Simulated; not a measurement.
# GePt$_{3}$ in the program, settings compared

Input:

```yaml
crystal:
  lattice:
    - [5.145972, 0.0, 0.0]
    - [0.0, 5.145972, 0.0]
    - [0.0, 0.0, 5.145972]
  atoms:
    - { symbol: Ge, position: [0.0, 0.0, 0.0] }
    - { symbol: Ge, position: [0.5, 0.5, 0.5] }
    - { symbol: Pt, position: [0.25, 0.0, 0.5] }
    - { symbol: Pt, position: [0.5, 0.75, 0.0] }
    - { symbol: Pt, position: [0.75, 0.0, 0.5] }
    - { symbol: Pt, position: [0.5, 0.25, 0.0] }
    - { symbol: Pt, position: [0.0, 0.5, 0.75] }
    - { symbol: Pt, position: [0.0, 0.5, 0.25] }
  symmetry: { tolerance: 0.0003 }
kpoints:
  mp_grid: { grid: [4, 4, 4], shift: [0, 0, 0] }
magnetization:
  spin_polarized: false
scf:
  occupations: { method: fermi_dirac }
hamiltonian:
  pseudopotentials: { kind: paw }
  xc: pbe
basis:
  ecutwfc: 420
output:
  forces: true
  stress: true
  eigenvalues: true
```

The command:

```bash
dft run input.yaml --threads 1 --pin off --max-ram 2560MiB --backend cpu --events-out ev --progress --plain --runs-dir out
```

Origin of the cell: a known structure type with other elements, at an estimated volume, so it need not be a known compound.

The smearing width isn't typed, so it takes its default of 0.1 eV.

Output of this run (shortened):

```
SCF iter   1: F=—  HF=-83726.652275 eV  Δρ=5.61e-3  dr2=2.35e-2  defer=24
SCF iter   2: F=—  HF=-83726.655336 eV  Δρ=2.95e-3  dr2=7.61e-3  defer=30
SCF iter   3: F=—  HF=-83726.653908 eV  Δρ=5.16e-4  dr2=3.80e-4  defer=30
SCF iter   4: F=—  HF=-83726.653843 eV  Δρ=1.24e-4  dr2=2.02e-5  defer=30
SCF iter   5: F=—  HF=-83726.653833 eV  Δρ=5.79e-5  dr2=3.75e-6  defer=30
SCF iter   6: F=—  HF=-83726.653830 eV  Δρ=2.50e-5  dr2=3.43e-7  defer=30
SCF iter   7: F=-83726.653830 eV  HF=-83726.653830 eV  Δρ=3.40e-6  dr2=1.13e-8
SCF 1 converged in 7 iterations: F = -83726.653830 eV  dr2 = 1.13e-8
SCF converged after 7 iterations
Free energy (F): -83726.653830 eV
Harris-Foulkes:  -83726.653830 eV  (|F-HF|=3.54e-9)
Internal energy: -83726.312107 eV  (E = F + TS)
E sigma→0 (E₀):  -83726.482969 eV
Entropy (-TS):   -0.341723 eV (-42.715 meV/atom)
Fermi energy:    17.934585 eV
--- Per-component energies (eV) ---
  E_band       = -1311.556541
  E_kinetic    = 4044.767399
  E_local      = -14075.927886  (includes V_loc(G=0)·N_el)
  E_nonlocal   = 2041.437009
  E_hartree    = 5487.367088
  E_xc         = -1715.620132
  E_vxc        = -1937.837682  (∫ρ·V_xc dr)
  E_paw        = -60766.193072  (= ΣΔE_a)
  E_vpaw       = -2358.730414  (= ΣTr[D̂ρ^β])
  E_aug_tail   = 0.001709  (compensation charges beyond the density's cutoff)
  E_ewald      = -18742.144221
  E_smearing   = -0.341723  (= −TS)
  Σ components = -83726.653830   (vs F -83726.653830, Δ=0.00e0)
--- Forces (eV/Å), atoms counted from 1 ---
  atom   1  Ge     0.000000    -0.000000    -0.000000
  atom   2  Ge     0.000000     0.000000     0.000000
  atom   3  Pt    -0.000000     0.000000    -0.000000
  atom   4  Pt    -0.000000    -0.000000     0.000000
  atom   5  Pt    -0.000000    -0.000000    -0.000000
  atom   6  Pt     0.000000     0.000000     0.000000
  atom   7  Pt    -0.000000     0.000000     0.000000
  atom   8  Pt    -0.000000     0.000000    -0.000000
  max |Σ_I F_I| component: 6.36e-18 eV/Å
--- Stress (GPa, compression-positive) ---
       -5.955459       0.000000       0.000000
       -0.000000      -5.955459       0.000000
        0.000000       0.000000      -5.955459
  P = ⅓ Tr σ = -5.9555 GPa (-59.555 kbar)
```

The same input was run again with these changes:

1. `hamiltonian.xc` pbe → lda
2. `scf.occupations.method` fermi_dirac → tetrahedron; `kpoints.mp_grid.shift` [0, 0, 0] → [0.5, 0.5, 0.5]; `kpoints.mp_grid.grid` [4, 4, 4] → [6, 6, 6]
3. `basis.ecutrho_ratio` default → 4; `basis.ecutwfc` 420 → "450 eV"
4. `crystal.atoms[0].symbol` Ge → GEx; `scf.max_iter` default → 60

```
 run            end  SCF iterations  P (GPa)  max force component (eV/Å)  moment (μB)  ΔE(σ→0) (meV/atom)
base      converged               7    -5.96                       0.000            –                   0
   1      converged               7   -16.77                       0.000            –                   –
   2      converged               7    -6.19                       0.000            –               -1.71
   3      converged               6    -5.96                       0.000            –               -0.71
   4  input refused               0        –                           –            –                   –
```

Energies are compared only where functional, datasets, charge and starting cell are the same.

Caveats of the base run: no moments, though an odd count or open d shells may carry them; no spin-orbit coupling, though heavy elements are present; the k mesh is coarse if the cell is a metal.

Run 2: forces and stress under tetrahedra may miss the slope of the energy.

The base run took 6.3 s on 1 thread of Intel(R) Xeon(R) Platinum 8488C (Sapphire Rapids), on a shared host, peak memory 0.53 GiB, from the program's own first density.
